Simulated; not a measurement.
# SiC, a known structure type with other elements, at an estimated volume

```
CELL_PARAMETERS angstrom
0.00000 2.16993 2.16993
2.16993 0.00000 2.16993
2.16993 2.16993 0.00000
ATOMIC_POSITIONS crystal
Si 0.00000 0.00000 0.00000
C 0.50000 0.50000 0.50000
```

The numbers come from plane-wave PAW DFT: r2SCAN, no spin polarisation, 500 eV, 13×13×13 Γ-centred k points, fermi-dirac occupations (width 0.1 eV). Nothing was relaxed.

Electronic structure: It is a metal, with about 0.53 states/eV a cell as the mean within 0.25 eV of the Fermi level, mostly C p (72 %).
Formation energy: 0.81 eV an atom against the elements' usual phases (free molecules for gases, crystals otherwise, with no correction for O₂ or N₂), so at this geometry it isn't bound against them. Relaxing would lower it.
Charges: Bader charges in e: Si +2.33, C -2.33. In the mean Si gives up most and C takes most.
Stress: The pressure is -35.3 GPa (compression positive), so with the atoms held at these fractions the cell would first shrink.

Origin: a known structure type with other elements, at an estimated volume, so it need not be a known compound. Caveats: atoms or cell far from equilibrium.

It took 20 s on 1 thread of Intel(R) Xeon(R) Platinum 8488C (Sapphire Rapids), with other jobs on the host, peak memory 0.42 GiB, starting from a saved density. The time holds forces, stress, Bader, DOS, bands, ELF.
